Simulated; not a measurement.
B started on a Ga site and B started on a Ga site, 9.80 Å apart on the ideal sites in zincblende GaAs, 64 atoms, charge 0

All numbers come from an electronic-structure code (PAW, plane waves, no spin–orbit coupling) at the single k point (¼, ¼, ¼) without its symmetry partners. The atoms were relaxed with PBEsol in a fixed cell; other functionals are single points on those atoms unless said otherwise. The valence top and gap of the host come from its small cell on a dense mesh, with the band extrema sought between the mesh points, lined up by the mean potential, PBEsol gap 0.42 eV, r²SCAN gap 0.99 eV.

Cell: a = 11.320 Å, b = 11.320 Å, c = 11.320 Å, α = 90.00°, β = 90.00°, γ = 90.00°.

Nearest atoms after relaxation, from the placed atom (for vacancies from the middle of the vacant sites): As at 2.16 Å, As at 2.16 Å, As at 2.16 Å, As at 2.17 Å.

Chemical potentials μ are those of reference phases of the elements at zero temperature by the same functional (the usual solids, diamond for C, grey Sn, and the molecules H2, N2, O2, F2, Cl2, Br2 and S8).

| functional | E(defect) − E(host) − Σ nμ + q·E_VBM (eV) | monopole (eV) | alignment (eV) | formation energy at E_F = VBM (eV) | moment (μB) | wall time, shared host |
| --- | --- | --- | --- | --- | --- | --- |
| PBEsol | 3.01 | 0.00 | 0.00 | 3.01 | 0 (no spin) | 8.2 s on NVIDIA GB300 (relaxation) |

Estimate the formation energy and moment that r²SCAN gives on these atoms.

3.38 eV at E_F = VBM, moment 0 (no spin).

r²SCAN one-electron levels near the gap (the ten most localised at most), from the host's valence top:

```tsv
level (eV)	spin	filling	atoms sharing it	element of the atom with most weight
-0.29	both	2.00	51.0	spread
-0.29	both	2.00	51.0	spread
```

All elements are taken at their own reference at once; growth conditions shift these energies, within the limits that competing phases set.

One k point and a cell of this size can leave errors of several tenths of an eV in such numbers.
